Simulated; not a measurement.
# How much does V in Ru(0001), 2x2 scatter?, part 2 of 3

How strong a scatterer is V in Ru(0001), 2x2, and does relaxation matter?

unnamed code; plane-wave DFT, PBE, PAW files, collinear spin; ballistic transport by layer matching (Landauer), zero bias; PAW set soft_1 (the session's first sound run).

So far: The structure; Transmission at ideal sites.

### 2. Transmission at ideal sites (continued)

Valence density in the ca plane at fractional y = 0.333, with atoms of Ru and V within 0.2 Å of it. It is the smooth field of the valence electrons, not physical close to the nuclei.

Values in units of 1e0 e/Å³, 8 rows by 16 columns, each cell a mean:
```
0.4 0.3 1.2 0.8 0.4 0.4 0.8 1.2 0.3 0.4 0.5 1.5 0.4 0.4 0.4 1.5
2.6 1.1 0.6 0.5 1.8 1.9 0.5 0.6 1.1 2.6 0.5 0.7 0.6 2.9 0.6 0.7
7.9 3.3 0.3 0.4 5.5 5.8 0.4 0.3 3.1 8.0 0.6 0.3 1.4 8.9 1.4 0.3
2.9 1.3 0.5 0.5 2.1 2.2 0.5 0.5 1.2 3.0 0.5 0.6 0.7 3.3 0.7 0.6
0.4 0.3 1.2 0.8 0.4 0.4 0.8 1.2 0.3 0.4 0.5 1.5 0.4 0.4 0.4 1.5
2.6 1.1 0.6 0.5 1.8 1.9 0.5 0.6 0.8 2.0 0.4 0.7 0.6 2.9 0.6 0.7
7.9 3.3 0.3 0.4 5.5 5.8 0.4 0.3 2.8 9.0 0.4 0.3 1.4 8.9 1.4 0.3
2.9 1.3 0.5 0.5 2.1 2.2 0.5 0.5 0.9 2.5 0.4 0.6 0.7 3.3 0.7 0.6
```
Columns run along c (16.0 Å, from fractional 0.27 to 0.73 of the cell), rows up along a (5.4 Å). Atoms in or near the plane, at fractional coordinates: Ru at (0.28, 0.17), Ru at (0.28, 0.67), Ru at (0.41, 0.17), Ru at (0.41, 0.67), V at (0.53, 0.17), Ru at (0.53, 0.67), Ru at (0.66, 0.17), Ru at (0.66, 0.67).

Electrostatic potential energy in the ca plane at fractional y = 0.333, with atoms of Ru and V within 0.2 Å of it. With pseudopotentials it is smooth inside the atoms' cores, unlike the true potential.

Ten even steps from '0' (-70 eV) to '9' (24 eV), each cell a mean:
```
99999986689999999976799999999876799999999866
99999986689999999976799999999976899999999866
86579998899975689998899865689988999865799988
41038999999730158999999620269999998410389999
30027999999610038999999500059999998300279999
51148999999831259999999621279999998511489999
86689998899986789998899976799988999866899988
99999986689999999976799999999876799999999866
99999986689999999976799999999976899999999866
86579998899975689998899976799988999865799988
41038999999730158999999755579999998410389999
30027999999610038999999655569999998300279999
51148999999831259999999755579999998511489999
86689998899986789998899977899988999866899988
```
Columns run along c (16.0 Å, from fractional 0.27 to 0.73 of the cell; values clipped at the 3rd and 97th percentile), rows up along a (5.4 Å). Atoms in or near the plane, at fractional coordinates: Ru at (0.28, 0.17), Ru at (0.28, 0.67), Ru at (0.41, 0.17), Ru at (0.41, 0.67), V at (0.53, 0.17), Ru at (0.53, 0.67), Ru at (0.66, 0.17), Ru at (0.66, 0.67).

Nearest the Fermi level spin up passes 4.48 of 5.93 channels of the lower lead and spin down 4.48 of 5.93.

### 3. Resistance at ideal sites

This step: plane-wave DFT, PBE, PAW files, collinear spin; ballistic transport by layer matching (Landauer), zero bias; area resistance of the defect plane and resistivity an atomic per cent; PAW set soft_1.

This step gave:

| Quantity | Value |
| --- | --- |
| area resistance | 0.1791 fΩ m² |
| T over the leads' mean channel count | 0.7555 |
| spin asymmetry γ | 1.83e-5 (R down - R up) / (R down + R up) |
| resistivity per at.% scaled from this dense plane, with the factor 3/4 for isotropic scattering | 2.509 µΩ cm |

Averaged over the energies near the Fermi level, 75.5 % of the channels pass, which makes 0.179 fΩ m².

By hand, with means over the energies near the Fermi level: RA per spin = A (h/e²)(1/T − ½[1/N₁ + 1/N₂]); spin up: 25.36×10⁻²⁰ m² × 25 813 Ω × (1/4.470 − ½[1/5.917 + 1/5.917]) = 0.358 fΩ m²; spin down: 25.36×10⁻²⁰ m² × 25 813 Ω × (1/4.470 − ½[1/5.917 + 1/5.917]) = 0.358 fΩ m². The spins conduct in parallel, so 1/RA = 1/0.358 + 1/0.358 and RA = 0.179 fΩ m²; γ = (0.358 − 0.358)/(0.358 + 0.358) = 0.

### 4. Relaxing the neighbours

The neighbours of the defect are let go while the lead's layers stay on their sites, since a lead must repeat to 0.01 Å.

This step: plane-wave DFT, PBE, PAW files, collinear spin; relaxation with the lead's layers held; PAW set soft_1.

The input, input.yaml:

```yaml
crystal:
  lattice:
    - [5.4116, 0.0, 0.0]
    - [-2.7058, 4.6865830751, 0.0]
    - [0.0, 0.0, 34.2552]
  atoms:
    - { symbol: Ru, position: [0.1666666667, 0.3333333333, 0.03125] }
    - { symbol: Ru, position: [0.1666666667, 0.8333333333, 0.03125] }
    - { symbol: Ru, position: [0.6666666667, 0.3333333333, 0.03125] }
    - { symbol: Ru, position: [0.6666666667, 0.8333333333, 0.03125] }
    - { symbol: Ru, position: [0.3333333333, 0.1666666667, 0.09375] }
    - { symbol: Ru, position: [0.3333333333, 0.6666666667, 0.09375] }
    - { symbol: Ru, position: [0.8333333333, 0.1666666667, 0.09375] }
    - { symbol: Ru, position: [0.8333333333, 0.6666666667, 0.09375] }
    - { symbol: Ru, position: [0.1666666667, 0.3333333333, 0.15625] }
    - { symbol: Ru, position: [0.1666666667, 0.8333333333, 0.15625] }
    - { symbol: Ru, position: [0.6666666667, 0.3333333333, 0.15625] }
    - { symbol: Ru, position: [0.6666666667, 0.8333333333, 0.15625] }
    - { symbol: Ru, position: [0.3333333333, 0.1666666667, 0.21875] }
    - { symbol: Ru, position: [0.3333333333, 0.6666666667, 0.21875] }
    - { symbol: Ru, position: [0.8333333333, 0.1666666667, 0.21875] }
    - { symbol: Ru, position: [0.8333333333, 0.6666666667, 0.21875] }
    - { symbol: Ru, position: [0.1666666667, 0.3333333333, 0.28125] }
    - { symbol: Ru, position: [0.1666666667, 0.8333333333, 0.28125] }
    - { symbol: Ru, position: [0.6666666667, 0.3333333333, 0.28125] }
    - { symbol: Ru, position: [0.6666666667, 0.8333333333, 0.28125] }
    - { symbol: Ru, position: [0.3333333333, 0.1666666667, 0.34375] }
    - { symbol: Ru, position: [0.3333333333, 0.6666666667, 0.34375] }
    - { symbol: Ru, position: [0.8333333333, 0.1666666667, 0.34375] }
    - { symbol: Ru, position: [0.8333333333, 0.6666666667, 0.34375] }
    - { symbol: Ru, position: [0.1666666667, 0.3333333333, 0.40625] }
    - { symbol: Ru, position: [0.1666666667, 0.8333333333, 0.40625] }
    - { symbol: Ru, position: [0.6666666667, 0.3333333333, 0.40625] }
    - { symbol: Ru, position: [0.6666666667, 0.8333333333, 0.40625] }
    - { symbol: Ru, position: [0.3333333333, 0.1666666667, 0.46875] }
    - { symbol: Ru, position: [0.3333333333, 0.6666666667, 0.46875] }
    - { symbol: Ru, position: [0.8333333333, 0.1666666667, 0.46875] }
    - { symbol: Ru, position: [0.8333333333, 0.6666666667, 0.46875] }
    - { symbol: V, position: [0.1666666667, 0.3333333333, 0.53125], spin: 1.0 }
    - { symbol: Ru, position: [0.1666666667, 0.8333333333, 0.53125] }
    - { symbol: Ru, position: [0.6666666667, 0.3333333333, 0.53125] }
    - { symbol: Ru, position: [0.6666666667, 0.8333333333, 0.53125] }
    - { symbol: Ru, position: [0.3333333333, 0.1666666667, 0.59375] }
    - { symbol: Ru, position: [0.3333333333, 0.6666666667, 0.59375] }
    - { symbol: Ru, position: [0.8333333333, 0.1666666667, 0.59375] }
    - { symbol: Ru, position: [0.8333333333, 0.6666666667, 0.59375] }
    - { symbol: Ru, position: [0.1666666667, 0.3333333333, 0.65625] }
    - { symbol: Ru, position: [0.1666666667, 0.8333333333, 0.65625] }
    - { symbol: Ru, position: [0.6666666667, 0.3333333333, 0.65625] }
    - { symbol: Ru, position: [0.6666666667, 0.8333333333, 0.65625] }
    - { symbol: Ru, position: [0.3333333333, 0.1666666667, 0.71875] }
    - { symbol: Ru, position: [0.3333333333, 0.6666666667, 0.71875] }
    - { symbol: Ru, position: [0.8333333333, 0.1666666667, 0.71875] }
    - { symbol: Ru, position: [0.8333333333, 0.6666666667, 0.71875] }
    - { symbol: Ru, position: [0.1666666667, 0.3333333333, 0.78125] }
    - { symbol: Ru, position: [0.1666666667, 0.8333333333, 0.78125] }
    - { symbol: Ru, position: [0.6666666667, 0.3333333333, 0.78125] }
    - { symbol: Ru, position: [0.6666666667, 0.8333333333, 0.78125] }
    - { symbol: Ru, position: [0.3333333333, 0.1666666667, 0.84375] }
    - { symbol: Ru, position: [0.3333333333, 0.6666666667, 0.84375] }
    - { symbol: Ru, position: [0.8333333333, 0.1666666667, 0.84375] }
    - { symbol: Ru, position: [0.8333333333, 0.6666666667, 0.84375] }
    - { symbol: Ru, position: [0.1666666667, 0.3333333333, 0.90625] }
    - { symbol: Ru, position: [0.1666666667, 0.8333333333, 0.90625] }
    - { symbol: Ru, position: [0.6666666667, 0.3333333333, 0.90625] }
    - { symbol: Ru, position: [0.6666666667, 0.8333333333, 0.90625] }
    - { symbol: Ru, position: [0.3333333333, 0.1666666667, 0.96875] }
    - { symbol: Ru, position: [0.3333333333, 0.6666666667, 0.96875] }
    - { symbol: Ru, position: [0.8333333333, 0.1666666667, 0.96875] }
    - { symbol: Ru, position: [0.8333333333, 0.6666666667, 0.96875] }
magnetization:
  spin_polarized: true
kpoints:
  mp_grid: { grid: [5, 5, 1] }
hamiltonian:
  xc: pbe
  pseudopotentials: { kind: paw, paw: { folder: soft_1 } }
scf:
  occupations: { method: fermi_dirac, width: 0.1 }
relax:
  f_tol: 0.03
  max_steps: 40
  constraints:
    - { sites: [0, 1, 2, 3, 4, 5, 6, 7, 8, 9, 10, 11, 12, 13, 14, 15, 16, 17, 18, 19, 44, 45, 46, 47, 48, 49, 50, 51, 52, 53, 54, 55, 56, 57, 58, 59, 60, 61, 62, 63] }
```

Launch:

```console
$ dft run input.yaml --threads 4 --pin off --max-ram 15360MiB --backend cpu --events-out ev --progress --plain --runs-dir out
```

Numbers of over 12 decimals in the logs are rounded to 6 here.

Output:

```text
Warning: crystal.symmetry: narrowed to the stabiliser of the relax constraints — unitary ops 12 → 6; lowered at sites 20, 21, 22, 23, 44, 45, 46, 47 (the operations that carried what is held of a site onto what its image site leaves free; the constrained walk keeps no symmetry that its constraints do not admit)
[...]
Crystal: 64 atoms, lattice volume = 868.777 Å³
Basis set: ecut = 420 eV, 16909 PW (Γ), exchange–correlation on 80×80×480 points (8 copies of the dense FFT grid, shifted against one another)
Bands: 614, of which v1, the nominal top of the filled ones, is band 511 counted from 1 (510 counted from 0)
Symmetry: 6 space group operations
k-points: 5 of 25 (time reversal used)
[...]
Starting moments: Σ|m| = 1 μB on 1 of 64 sites
[...]
SCF iter   1: F=—  HF=-373315.749901 eV  |F-HF|=—  |Δ(HF+E_count)|=         —  Δρ=6.44e-2 (↑6.42e-2 ↓6.44e-2)  dr2=2.43e2  dr2_m=2.03e-2  M=0.493 μB ∫|m|=1.194 μB  β_m=0.30  ethr=3.10e-3  ⟨swp⟩=5.0  Hψ=19877  notcnv=0
[...]
SCF iter  18: F=-373273.747331 eV  HF=-373273.747338 eV  |F-HF|=7.74e-6  |Δ(HF+E_count)|=   1.46e-6  Δρ=1.04e-5 (↑7.81e-6 ↓1.04e-5)  dr2=8.09e-6  dr2_m=5.43e-8  M=-0.000 μB ∫|m|=0.003 μB  ethr=5.18e-10  ⟨swp⟩=1.0  Hψ=16889  notcnv=0
[...]
SCF 1 converged in 18 iterations: F = -373273.747331 eV  dr2 = 8.09e-6
[...]
relax step   1: F+E_penalty+E_count = -373273.74733062 eV  Δ(F+E_penalty+E_count) = +0.000e0 eV  max|allowed force component| = 2.912e-1 eV/Å  Δτ_max = 0.0000 Å  (18 SCF iters, dr2 threshold 2.25e-5 eV, accepted)
[...]
Starting moments: Σ|m| = 1 μB on 1 of 64 sites; this step starts from the density that it was given
[...]
iter 1 solved again at ethr=1.72e-6 eV; its pass at ethr=3.10e-3 eV (dr2=1.76e-2 eV) is discarded
[...]
SCF iter  12: F=-373273.764766 eV  HF=-373273.764770 eV  |F-HF|=4.30e-6  |Δ(HF+E_count)|=   2.26e-7  Δρ=6.20e-6 (↑6.20e-6 ↓6.14e-6)  dr2=4.44e-6  dr2_m=2.26e-11  M=-0.000 μB ∫|m|=0.000 μB  ethr=6.35e-12  ⟨swp⟩=1.0  Hψ=17050  notcnv=0
the starting moments were not kept: the SCF closed with an absolute magnetisation of 5.5e-5 μB, where they sum to 1 μB in size (1 site). That is at most 0.1 of that sum. Measured as dr2_m measures the in/out step, that magnetisation stands 6.2e-11 eV from none, at or under the dr2_threshold of 5.3e-6 eV: it is no larger than a step whose dr2_m would equal this threshold.
SCF 2 converged in 12 iterations: F = -373273.764766 eV  dr2 = 4.44e-6
relax step   2: F+E_penalty+E_count = -373273.76476579 eV  Δ(F+E_penalty+E_count) = -1.744e-2 eV  max|allowed force component| = 4.553e-2 eV/Å  Δτ_max = 0.0156 Å  (12 SCF iters, dr2 threshold 5.30e-6 eV, accepted)
SCF iter   1: F=—  HF=-373273.762807 eV  |F-HF|=—  |Δ(HF+E_count)|=         —  Δρ=8.29e-5 (↑8.21e-5 ↓8.29e-5)  dr2=3.44e-3  dr2_m=2.33e-6  M=-0.000 μB ∫|m|=0.000 μB  β_m=0.65  ethr=3.29e-7  ⟨swp⟩=4.4  Hψ=12648  notcnv=0  defer=60
[...]
SCF iter  13: F=-373273.765008 eV  HF=-373273.765008 eV  |F-HF|=5.94e-8  |Δ(HF+E_count)|=   1.29e-8  Δρ=8.06e-7 (↑8.06e-7 ↓8.06e-7)  dr2=6.19e-8  dr2_m=1.07e-13  M=-0.000 μB ∫|m|=0.000 μB  ethr=1.72e-12  ⟨swp⟩=1.0  Hψ=17008  notcnv=0
[...]
SCF 3 converged in 13 iterations: F = -373273.765008 eV  dr2 = 6.19e-8
relax step   3: F+E_penalty+E_count = -373273.76500841 eV  Δ(F+E_penalty+E_count) = -2.426e-4 eV  max|allowed force component| = 4.061e-3 eV/Å  Δτ_max = 0.0023 Å  (13 SCF iters, accepted)
SCF converged after 13 iterations
Magnetization: -0.0000 μB (510.5000 up, 510.5000 down)
Absolute magnetization: 0.0000 μB (∫|ρ↑−ρ↓|, with the PAW one-centre terms)
[...]
Per-site moments (μB) at R_I (Å): [(1.0836674119442513e-8, 1.093251), (-1.3129166904908455e-8, 1.093251), (-1.3129166910275975e-8, 1.093251), (-1.3129166937187931e-8, 1.093251), (-6.7268881288847445e-9, 1.093251), (-6.726888079732024e-9, 1.093251), (-6.726888192753308e-9, 1.093251), (6.965076012248389e-9, 1.093251), (1.138593568059141e-8, 1.093251), (-1.8468260809259251e-9, 1.093251), (-1.84682609581452e-9, 1.093251) [...]
Free energy (F): -373273.765008 eV
[...]
Internal energy: -373271.750555 eV  (E = F + TS)
E sigma→0 (E₀):  -373272.757782 eV
Entropy (-TS):   -2.014453 eV (-31.476 meV/atom)
Fermi energy:    23.246738 eV
[...]
--- Forces (eV/Å), atoms counted from 1 ---
  atom   1  Ru     0.00000000     0.00000000     0.00117561
  atom   2  Ru    -0.00147670    -0.00085257    -0.00026367
  atom   3  Ru     0.00000000     0.00170515    -0.00026367
  atom   4  Ru     0.00147670    -0.00085257    -0.00026367
  atom   5  Ru     0.00018056    -0.00010425     0.00257427
  atom   6  Ru     0.00000000     0.00020850     0.00257427
  atom   7  Ru    -0.00018056    -0.00010425     0.00257427
  atom   8  Ru     0.00000000    -0.00000000     0.01084619
  atom   9  Ru     0.00000000     0.00000000     0.02188554
  atom  10  Ru    -0.00493015    -0.00284642    -0.01211959
  atom  11  Ru     0.00000000     0.00569284    -0.01211959
  atom  12  Ru     0.00493015    -0.00284642    -0.01211959
  atom  13  Ru    -0.00124895     0.00072108    -0.01986332
  atom  14  Ru     0.00000000    -0.00144216    -0.01986332
  atom  15  Ru     0.00124895     0.00072108    -0.01986332
  atom  16  Ru     0.00000000    -0.00000000     0.01756931
  atom  17  Ru     0.00000000     0.00000000     0.08188499
  atom  18  Ru    -0.01794339    -0.01035962    -0.01481693
  atom  19  Ru     0.00000000     0.02071924    -0.01481693
  atom  20  Ru     0.01794339    -0.01035962    -0.01481693
  atom  21  Ru    -0.00141065     0.00081444    -0.00068740
  atom  22  Ru     0.00000000    -0.00162887    -0.00068740
  atom  23  Ru     0.00141065     0.00081444    -0.00068740
  atom  24  Ru     0.00000000    -0.00000000    -0.00025865
  atom  25  Ru     0.00000000     0.00000000    -0.00360684
  atom  26  Ru     0.00034167     0.00019726    -0.00252109
  atom  27  Ru     0.00000000    -0.00039453    -0.00252109
  atom  28  Ru    -0.00034167     0.00019726    -0.00252109
  atom  29  Ru     0.00101700    -0.00058717    -0.00212073
  atom  30  Ru     0.00000000     0.00117434    -0.00212073
  atom  31  Ru    -0.00101700    -0.00058717    -0.00212073
  atom  32  Ru     0.00000000    -0.00000000    -0.00148378
  atom  33  V      0.00000000     0.00000000     0.00190352
  atom  34  Ru    -0.00153351    -0.00088537    -0.00000376
  atom  35  Ru    -0.00000000     0.00177074    -0.00000376
  atom  36  Ru     0.00153351    -0.00088537    -0.00000376
  atom  37  Ru     0.00157792    -0.00091101     0.00102255
  atom  38  Ru    -0.00000000     0.00182202     0.00102255
  atom  39  Ru    -0.00157792    -0.00091101     0.00102255
  atom  40  Ru    -0.00000000    -0.00000000     0.00266112
[...]
atom  53  Ru    -0.00012752     0.00007362     0.01723477
  atom  54  Ru     0.00000000    -0.00014724     0.01723477
  atom  55  Ru     0.00012752     0.00007362     0.01723477
  atom  56  Ru     0.00000000    -0.00000000    -0.01251964
  atom  57  Ru    -0.00000000     0.00000000    -0.01757623
  atom  58  Ru    -0.00514315    -0.00296940     0.01028087
  atom  59  Ru     0.00000000     0.00593879     0.01028087
  atom  60  Ru     0.00514315    -0.00296940     0.01028087
  atom  61  Ru     0.00029582    -0.00017079    -0.00368652
  atom  62  Ru     0.00000000     0.00034158    -0.00368652
  atom  63  Ru    -0.00029582    -0.00017079    -0.00368652
  atom  64  Ru     0.00000000    -0.00000000    -0.00749409
  max |Σ_I F_I| component: 7.24e-6 eV/Å
--- Relaxed structure (3 steps of the walk, 3 accepted, 0 SCFs on fresh bases) ---
  F+E_penalty+E_count = -373273.76500841 eV   max|allowed force component| = 4.061e-3 eV/Å
  atoms:
    - { symbol: Ru, position: [0.166667, 0.333333, 0.03125] }
    - { symbol: Ru, position: [0.166667, 0.833333, 0.03125] }
    - { symbol: Ru, position: [0.666667, 0.333333, 0.03125] }
    - { symbol: Ru, position: [0.666667, 0.833333, 0.03125] }
    - { symbol: Ru, position: [0.333333, 0.166667, 0.093750] }
    - { symbol: Ru, position: [0.333333, 0.666667, 0.093750] }
    - { symbol: Ru, position: [0.833333, 0.166667, 0.093750] }
    - { symbol: Ru, position: [0.833333, 0.666667, 0.093750] }
    - { symbol: Ru, position: [0.166667, 0.333333, 0.15625] }
    - { symbol: Ru, position: [0.166667, 0.833333, 0.15625] }
    - { symbol: Ru, position: [0.666667, 0.333333, 0.15625] }
    - { symbol: Ru, position: [0.666667, 0.833333, 0.15625] }
    - { symbol: Ru, position: [0.333333, 0.166667, 0.218750] }
    - { symbol: Ru, position: [0.333333, 0.666667, 0.218750] }
    - { symbol: Ru, position: [0.833333, 0.166667, 0.218750] }
    - { symbol: Ru, position: [0.833333, 0.666667, 0.218750] }
    - { symbol: Ru, position: [0.166667, 0.333333, 0.28125] }
    - { symbol: Ru, position: [0.166667, 0.833333, 0.28125] }
    - { symbol: Ru, position: [0.666667, 0.333333, 0.28125] }
    - { symbol: Ru, position: [0.666667, 0.833333, 0.28125] }
    - { symbol: Ru, position: [0.333007, 0.166993, 0.343681] }
    - { symbol: Ru, position: [0.333007, 0.666013, 0.343681] }
    - { symbol: Ru, position: [0.833987, 0.166993, 0.343681] }
    - { symbol: Ru, position: [0.833333, 0.666667, 0.343887] }
    - { symbol: Ru, position: [0.166667, 0.333333, 0.406661] }
    - { symbol: Ru, position: [0.165521, 0.832761, 0.406000] }
    - { symbol: Ru, position: [0.667239, 0.334479, 0.406000] }
    - { symbol: Ru, position: [0.667239, 0.832761, 0.406000] }
    - { symbol: Ru, position: [0.332794, 0.167206, 0.468791] }
    - { symbol: Ru, position: [0.332794, 0.665587, 0.468791] }
    - { symbol: Ru, position: [0.834413, 0.167206, 0.468791] }
    - { symbol: Ru, position: [0.833333, 0.666667, 0.468974] }
    - { symbol: V, position: [0.166667, 0.333333, 0.531249] }
    - { symbol: Ru, position: [0.163804, 0.831902, 0.531244] }
    - { symbol: Ru, position: [0.668098, 0.336196, 0.531244] }
    - { symbol: Ru, position: [0.668098, 0.831902, 0.531244] }
    - { symbol: Ru, position: [0.332803, 0.167197, 0.593704] }
    - { symbol: Ru, position: [0.332803, 0.665606, 0.593704] }
    - { symbol: Ru, position: [0.834394, 0.167197, 0.593704] }
    - { symbol: Ru, position: [0.833333, 0.666667, 0.593519] }
    - { symbol: Ru, position: [0.166667, 0.333333, 0.655851] }
[...]
- { symbol: Ru, position: [0.333333, 0.166667, 0.84375] }
    - { symbol: Ru, position: [0.333333, 0.666667, 0.84375] }
    - { symbol: Ru, position: [0.833333, 0.166667, 0.84375] }
    - { symbol: Ru, position: [0.833333, 0.666667, 0.84375] }
    - { symbol: Ru, position: [0.166667, 0.333333, 0.906250] }
    - { symbol: Ru, position: [0.166667, 0.833333, 0.906250] }
    - { symbol: Ru, position: [0.666667, 0.333333, 0.906250] }
    - { symbol: Ru, position: [0.666667, 0.833333, 0.906250] }
    - { symbol: Ru, position: [0.333333, 0.166667, 0.96875] }
    - { symbol: Ru, position: [0.333333, 0.666667, 0.96875] }
    - { symbol: Ru, position: [0.833333, 0.166667, 0.96875] }
    - { symbol: Ru, position: [0.833333, 0.666667, 0.96875] }
```

It took 6 min on 4 threads of AMD EPYC 9R45, shared host; peak memory 9.5 GiB.

Relaxation path:

```tsv
step	energy less that of the first step (eV)	largest force component (eV/Å)
1	0.0000	0.2912
2	-0.0174	0.0455
3	-0.0177	0.0041
```

The atoms that moved most (Å):

```tsv
atom	dx	dy	dz	length
Ru25	0.000	0.000	0.014	0.014
Ru41	0.000	0.000	-0.014	0.014
Ru35	0.000	0.013	0.000	0.013
Ru34	-0.012	-0.007	0.000	0.013
Ru36	0.012	-0.007	0.000	0.013
Ru43	0.000	0.006	0.008	0.010
Ru42	-0.005	-0.003	0.008	0.010
Ru44	0.005	-0.003	0.008	0.010
```

Numbers from this step:

| Item | Value |
| --- | --- |
| free energy | -373273.7650 eV |
| energy at zero smearing | -373272.7578 eV |

The largest force component on a free atom ends at 0.0041 eV/Å, under the tolerance of 0.03, after 3 steps.

[end of part 2 of 3]

[Logs are printed without paths, hosts, clocks, repeated set-up lines and the standing remarks that a program may print on its own settings, such as how far it seeks lower states.]

[Hosts, paths, dates, database ids (printed as entryN), source tags and the programs' standing remarks are cut or masked in the printed files.]
